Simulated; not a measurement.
## Structure search for In3BiO3

Theory: DFT PBE, scalar-relativistic, plane waves, PAW. All cells share a 420 eV cutoff and Γ-centred k meshes spaced at most about 0.3 Å⁻¹ (about 0.25 or finer for metals, 2π included). No spin polarisation.

Formation energies are uncorrected and refer to the elements' standard structures at the same level (O₂ as a molecule).

Temperature and zero-point effects are left out. Only the structures computed here compete, so a lower one can exist. Weakly bound directions are ill-defined at this level, which has no dispersion term (P3m1), and this can change margins and order among such cells. These runs have no spin–orbit coupling, which can matter for Bi. Kohn–Sham gaps at this level usually fall short of measured ones. The missing spin–orbit coupling can work the other way here.

Invented guesses were relaxed alike, and ends that match in structure were merged. ΔE counts from the first row. Coordination counts O atoms around Bi and In (those within 1.25 times the shortest such distance or 1.15 times the sum of covalent radii, 1.27 where that leaves under three; a plus sign parts nearer from farther groups; the shortest distance is added where it exceeds 1.18 times the sum of covalent radii; a slash parts the counts of unlike sites). The ends were matched against large subsets of the Crystallography Open Database and the Materials Project, so a missing match doesn't prove that a structure is unreported.

```json
{"#": "1", "reached from": "a cell proposed by chemical analogy", "type and space group": "R3m (No. 160)", "atoms": "7", "Å³/atom": "20.7", "coordination": "In 3, Bi 3 from 3.0 Å", "ΔE (meV/atom)": "0", "gap on mesh (eV)": "0.36", "in databases": "no match"}
{"#": "2", "reached from": "a cell proposed by chemical analogy", "type and space group": "P3m1 (No. 156)", "atoms": "7", "Å³/atom": "20.4", "coordination": "In 3 from 3.8 Å/3+3, Bi 3 from 4.1 Å", "ΔE (meV/atom)": "50", "gap on mesh (eV)": "0.00", "in databases": "no match"}
{"#": "3", "reached from": "Mg3BN3 type (Pmmm), changed on relaxing", "type and space group": "P4/mmm (No. 123)", "atoms": "7", "Å³/atom": "17.3", "coordination": "In 4+1/6, Bi 2 from 3.5 Å", "ΔE (meV/atom)": "142", "gap on mesh (eV)": "0.00", "in databases": "no match"}
```

The lowest: Space group R3m (No. 160), trigonal, a = 8.010 Å, c = 7.806 Å. In has 3 O at 2.17 Å and 1 Bi at 2.93 Å; Bi has 3 In at 2.93 Å and 3 O at 3.02 Å; around O lie 3 In at 2.17 Å and 1 Bi at 3.02 Å. Its energy over the elements is −0.980 eV/atom. It lies below the elements, which doesn't yet make it stable against other compounds or structures. An observed structure of this formula, if there is one, may be missing.

```yaml
crystal:
  lattice:
    - [4.00522, 2.31242, 2.60192]
    - [-4.00522, 2.31242, 2.60192]
    - [0.00000, -4.62483, 2.60192]
  atoms:
    - { symbol: In, position: [0.85102, 0.36310, 0.36310] }
    - { symbol: In, position: [0.36310, 0.36310, 0.85102] }
    - { symbol: In, position: [0.36310, 0.85102, 0.36310] }
    - { symbol: Bi, position: [0.97067, 0.97067, 0.97067] }
    - { symbol: O, position: [0.60288, 0.18637, 0.60288] }
    - { symbol: O, position: [0.60288, 0.60288, 0.18637] }
    - { symbol: O, position: [0.18637, 0.60288, 0.60288] }
```

The second: Space group P3m1 (No. 156), trigonal, a = 3.349 Å, c = 14.666 Å. In on its first site has 3 O at 2.10 Å and 3 O at 2.45 Å; In on its second site has 1 Bi at 3.12 Å, 6 In at 3.35 Å and 3 O at 3.82 Å; around Bi lie 1 In at 3.12 Å and 6 Bi at 3.35 Å; around O on its first site lie 3 In at 2.10 Å; 3 more sites not described. Counting O atoms around Bi and In, the first has In 3, Bi 3 from 3.0 Å and the second has In 3 from 3.8 Å/3+3, Bi 3 from 4.1 Å. Cells relaxed within their symmetry can be saddle points. Some candidate types were left out of the draw beforehand, so a known form may be missing.
